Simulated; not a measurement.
BaIrF4: reading a single point

```xyz
12
Lattice="4.2179 0.0000 0.0000 2.1090 -7.3485 0.0000 0.0000 0.0000 -5.8900" Properties=species:S:1:pos:R:3 pbc="T T T"
Ba    2.1090   -5.2055   -1.4382
Ba    4.2179   -2.1430   -4.3831
Ir    2.1090   -1.2910   -1.6521
Ir    4.2179   -6.0575   -4.5971
F     2.1090   -2.9100   -2.8425
F     4.2179   -4.4385   -5.7875
F     2.1090   -2.4559   -0.0630
F     4.2179   -4.8926   -3.0080
F     4.2179   -6.9914   -0.5531
F     2.1090   -0.3571   -3.4980
F     4.2179   -1.1728   -1.6804
F     2.1090   -6.1757   -4.6254
```

Method: PBE, no spin polarisation; PAW, plane waves to 420 eV, 7×7×5 Γ-centred mesh, fermi-dirac occupations (width 0.1 eV), atoms fixed.

(1) Where is the largest force?

(2) Metal or insulator?

(3) Is it stable against the elements?

(4) Is the cell too large or too small?

(5) Describe some of the short contacts.

Origin: a known structure type with other elements, at an estimated volume, so it need not be a known compound. Caveats: many states at the Fermi level without spin polarisation, so a magnetic state may lie lower; correlation that this level lacks may open a gap in such a compound; atoms or cell far from equilibrium.

## Answers

(1) The largest is on F7 (and as large on other atoms): 2.15 eV/Å, components (0.00, -1.14, 1.83). It makes 176° with the line to a nearest neighbour, Ir3 at 1.97 Å, pointing away from it.

(2) It is a metal, with about 4.1 states/eV a cell as the mean within 0.25 eV of the Fermi level, mostly Ir d (73 %) and F p (15 %).

(3) -2.04 eV an atom against the elements' usual phases (free molecules for gases, crystals otherwise, with no correction for O₂ or N₂), so it is bound against them; other compounds may still compete. Relaxing would lower it.

(4) The pressure is 13.8 GPa (compression positive), so with the atoms held at these fractions the cell would first expand; the forces are large, so a full relaxation may end otherwise. The principal stresses 11.0, 11.2, 19.2 GPa differ, so its shape would change too.

(5) Ir–F at 1.97 Å: least valence density 0.78 e/Å³ and ELF 0.14 there. Ba–F at 2.65 Å: least valence density 0.21 e/Å³ and ELF 0.09 there. These are pseudo-fields; inside the PAW spheres they differ from the all-electron ones.

The run behind this (12 atoms in its input) took 2.6 min of wall time on one thread (processor not recorded). The program was a development build.
